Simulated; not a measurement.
The calculation used DFT PBE, scalar-relativistic, plane waves, PAW. All cells share a 420 eV cutoff and Γ-centred k meshes spaced at most about 0.3 Å⁻¹ (about 0.25 or finer for metals, 2π included). No spin polarisation.

Energies over the elements count from the elements' standard structures at the same level (O₂ as a molecule), with no fitted energy shifts.

These are static total energies at zero pressure. Larger cells and other orderings weren't all tried, so the list isn't exhaustive. These runs have no spin–orbit coupling, which can matter for Hf and Ta. An odd number of electrons in the primitive cell allows no gap without spin; a larger cell or a magnetic state could open one. The cell is a metal run without spin; a magnetic state may lie lower.

A search for Hf₂TaO₃ gave 4 distinct relaxed structures. Coordination counts O atoms around Hf and Ta (those within 1.25 times the shortest such distance or 1.15 times the sum of covalent radii, 1.27 where that leaves under three; the shortest distance is added where it exceeds 1.18 times the sum of covalent radii). Cells relaxed within their symmetry can be saddle points.

Question: What is the best candidate for Hf₂TaO₃?

Answer: The one with space group P4mm (No. 99), reached from: Dy2CuAg3 type (P4mm). It has a = 3.008 Å, c = 8.574 Å, 12.9 Å³/atom, no gap on the mesh. Hf on its first site has 1 O at 2.12 Å, 4 O at 2.30 Å, 1 O at 2.62 Å, 4 Hf at 3.01 Å and 4 Ta at 3.36 Å; around Hf on its second site lie 5 O at 2.19–2.27 Å, 1 Ta at 2.81 Å and 4 Hf at 3.01 Å; Ta is surrounded by 4 O at 2.18 Å, 1 Hf at 2.81 Å, 4 Ta at 3.01 Å and 4 Hf at 3.36 Å; O on its first site has 4 Hf at 2.19 Å and 1 Hf at 2.62 Å; 2 more sites not described. Its energy over the elements is −1.99 eV/atom. A negative formation energy is needed for stability but isn't enough: competing phases decide. An observed structure of this formula, if there is one, may be missing.

```
Hf Ta O
1.0
     3.00754    0.00000    0.00000
     0.00000    3.00754    0.00000
     0.00000    0.00000    8.57367
Hf Ta O
2 1 3
Cartesian
  0.0000 0.0000 8.1793
  1.5038 1.5038 5.0263
  1.5038 1.5038 2.2120
  0.0000 0.0000 5.5636
  0.0000 0.0000 1.7293
  1.5038 1.5038 7.2974
```

Question: How much higher is the P6/mmm structure with 21.6 Å³/atom and coordination Hf 6 from 3.7 Å, Ta 6 (reached from: random cell)?

Answer: 2.41 eV/atom. It has no gap on its mesh.

Question: How much higher is the P-4m2 structure with 13.3 Å³/atom and coordination Hf 5, Ta 4 (reached from: Hf2GaSb3 type (P-4m2))?

Answer: 204 meV/atom. It has no gap on its mesh.
